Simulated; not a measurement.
ZnF2, CdF2, HgF2: one prototype (1T monolayer), with Zn, Cd, Hg on the same site. Each was relaxed with r2SCAN, and the gaps are read on those cells (d direct, i indirect). All cells are spin-unpolarised, without nuclear motion, and some may be hypothetical.

```
compound  a (Å)  gap, PBE (eV)  gap, r2SCAN (eV)  gap, HSE06 (eV)
    ZnF2  3.117     4.66 d (Γ)        5.41 d (Γ)       7.17 d (Γ)
    CdF2  3.504     3.94 d (Γ)        4.64 d (Γ)       6.00 d (Γ)
    HgF2  3.642     1.85 d (Γ)        2.32 d (Γ)       3.62 d (Γ)
```

From ZnF2 to CdF2, a changes by +0.387 Å and the HSE06 gap by -1.17 eV. From CdF2 to HgF2, a changes by +0.138 Å and the HSE06 gap by -2.38 eV.

Spin-orbit coupling is left out; in compounds of Pb, Bi, Tl or Hg it can lower a gap by up to about 1 eV, split its edges or invert the bands.

The meshes of the hybrids are coarse, so their gaps aren't converged to the digits shown.

Cost: 15 timed runs behind this (inputs of 3 atoms) took 3.4 to 34 s of wall time each (median 11 s), on 2 threads of AMD EPYC 7R13 (Zen 3), plus one NVIDIA H100 GPU for 9 of the runs. The hosts were shared, so the times are rough. The program was a development build.
